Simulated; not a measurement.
## Structure relaxation of Mn3C

Theory: DFT PBE, scalar-relativistic, plane waves, PAW. Cutoff 420 eV, Γ-centred k mesh, Gaussian smearing, collinear spin, first started from parallel moments.

The start puts Mn3C on the BiF3 (D0_3) structure type (Fm-3m, No. 225), with C in place of Bi, Mn in place of F, at a guessed volume.

```
Mn C
1.0
     0.00000    2.69846    2.69846
     2.69846    0.00000    2.69846
     2.69846    2.69846    0.00000
Mn C
3 1
Direct
  0.50000 0.50000 0.50000
  0.25000 0.25000 0.25000
  0.75000 0.75000 0.75000
  0.00000 0.00000 0.00000
```

Cell and atoms relax at zero pressure; the relaxation can't lower the symmetry of the start. After a coarse first stage the cell is made exact in the group found at 0.06 Å.

The zero of energy is the elements' standard structures at the same level; no fitted shifts are applied.

**Question.** Describe the relaxed structure.

**Answer.** It keeps Fm-3m (No. 225). The result still has the BiF3 (D0_3) structure. Conventional cell: a = 5.332 Å. Mn on Wyckoff site b (1 atom of the primitive cell) is coordinated by 8 Mn at 2.31 Å and 6 C at 2.67 Å; Mn on Wyckoff site c (2 atoms of the primitive cell) is coordinated by 4 C at 2.31 Å, 4 Mn at 2.31 Å and 6 Mn at 2.67 Å; around C lie 8 Mn at 2.31 Å and 6 Mn at 2.67 Å.

```cif
data_structure
_symmetry_space_group_name_H-M 'Fm-3m'
_symmetry_Int_Tables_number 225
_cell_length_a 5.3322
_cell_length_b 5.3322
_cell_length_c 5.3322
_cell_angle_alpha 90.000
_cell_angle_beta 90.000
_cell_angle_gamma 90.000
_cell_volume 151.60
loop_
_atom_site_label
_atom_site_type_symbol
_atom_site_symmetry_multiplicity
_atom_site_Wyckoff_symbol
_atom_site_fract_x
_atom_site_fract_y
_atom_site_fract_z
_atom_site_occupancy
Mn1 Mn 4 b 0.50000 0.00000 0.00000 1
Mn2 Mn 8 c 0.25000 0.75000 0.75000 1
C1 C 4 a 0.00000 0.00000 0.00000 1
```

**Question.** What are its volume, energy, gap and moment?

**Answer.** The volume per atom is 9.48 Å³, the density is 7.75 g/cm³ and the energy over the elements is 0.67 eV/atom. The gap on the 16×16×16 mesh is 0 eV (a metal). The net moment per atom is 0.28 μB and the largest site moment is 2.18 μB.

The final run used a 16×16×16 mesh on its 4-atom cell and 0.10 eV smearing. For metals, differences of a few meV/atom aren't resolved. A structure relaxed within its symmetry needn't be a true minimum.

Cost: 3 runs of about 2.3 core-minutes in all, on Arm Neoverse V2 (shared hosts).